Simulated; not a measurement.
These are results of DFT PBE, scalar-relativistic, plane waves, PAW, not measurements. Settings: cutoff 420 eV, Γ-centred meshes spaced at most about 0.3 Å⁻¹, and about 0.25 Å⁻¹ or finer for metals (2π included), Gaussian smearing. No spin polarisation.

These are static total energies at zero pressure.

Compare these two cells of ZrGa₂SiTe₂, each relaxed at this level.

A.

```cif
data_structure
_symmetry_space_group_name_H-M 'Cm'
_symmetry_Int_Tables_number 8
_cell_length_a 15.4635
_cell_length_b 4.0824
_cell_length_c 5.9017
_cell_angle_alpha 90.000
_cell_angle_beta 91.279
_cell_angle_gamma 90.000
_cell_volume 372.47
loop_
_atom_site_label
_atom_site_type_symbol
_atom_site_symmetry_multiplicity
_atom_site_Wyckoff_symbol
_atom_site_fract_x
_atom_site_fract_y
_atom_site_fract_z
_atom_site_occupancy
Zr1 Zr 2 a 0.27312 0.50000 0.42237 1
Ga1 Ga 2 a 0.20254 0.00000 0.11571 1
Ga2 Ga 2 a 0.30309 0.50000 0.92963 1
Si1 Si 2 a 0.22525 0.00000 0.69429 1
Te1 Te 2 a 0.39926 0.00000 0.60493 1
Te2 Te 2 a 0.09674 0.50000 0.23306 1
```

B.

```cif
data_structure
_symmetry_space_group_name_H-M 'P-3m1'
_symmetry_Int_Tables_number 164
_cell_length_a 3.9441
_cell_length_b 3.9441
_cell_length_c 11.0932
_cell_angle_alpha 90.000
_cell_angle_beta 90.000
_cell_angle_gamma 120.000
_cell_volume 149.45
loop_
_atom_site_label
_atom_site_type_symbol
_atom_site_symmetry_multiplicity
_atom_site_Wyckoff_symbol
_atom_site_fract_x
_atom_site_fract_y
_atom_site_fract_z
_atom_site_occupancy
Zr1 Zr 1 a 0.00000 0.00000 0.00000 1
Ga1 Ga 2 d 0.33333 0.66667 0.60569 1
Si1 Si 1 b 0.00000 0.00000 0.50000 1
Te1 Te 2 d 0.33333 0.66667 0.16571 1
```

Problem. Which would you expect to be lower, and how large is the difference?

Solution. B is lower, by 96 meV/atom. A has space group Cm (No. 8), 31.0 Å³/atom and a gap of 0.08 eV on its mesh; B has space group P-3m1 (No. 164), 24.9 Å³/atom and no gap. Counting Si or Te atoms around Ga and Zr (for each partner element, those within 1.25 times its shortest distance or 1.15 times the sum of covalent radii, where it is the nearest in units of that sum or under 1.3; a plus sign parts groups by distance over the sum of covalent radii; a slash parts the counts of unlike sites), A has Zr 5, Ga 3/4+1 and B has Zr 6, Ga 3. In A, Zr has 2 Si at 2.71 Å, 4 Ga at 2.92–3.02 Å and 3 Te at 2.92–3.01 Å; Ga on its first site is surrounded by 1 Si at 2.52 Å, 2 Te at 2.72 Å, 2 Ga at 2.80 Å and 2 Zr at 2.92 Å; Si is surrounded by 1 Ga at 2.52 Å, 2 Zr at 2.71 Å, 2 Ga at 2.73 Å and 1 Te at 2.75 Å; Te on its first site is surrounded by 1 Si at 2.75 Å, 2 Zr at 3.01 Å and 2 Ga at 3.19 Å; 2 more sites not described. In B, Zr is surrounded by 6 Te at 2.93 Å; Ga has 3 Si at 2.56 Å; around Si lie 6 Ga at 2.56 Å; Te has 3 Zr at 2.93 Å. Both come from invented guesses. The lowest form computed isn't among them: it has space group P-3m1 (No. 164), 26.6 Å³/atom and lies 30 meV/atom below the best shown.

No dispersion correction is applied, so the spacing and binding between layers, chains or molecules are poorly described (Cm, P-3m1), and this can change margins and order among such cells. Spin–orbit coupling, which can matter for Te, is left out. Kohn–Sham gaps at this level usually fall short of measured ones. The missing spin–orbit coupling can work the other way here. Cells relaxed within their symmetry can be saddle points. Some candidate types were left out of the draw beforehand, so a known form may be missing.
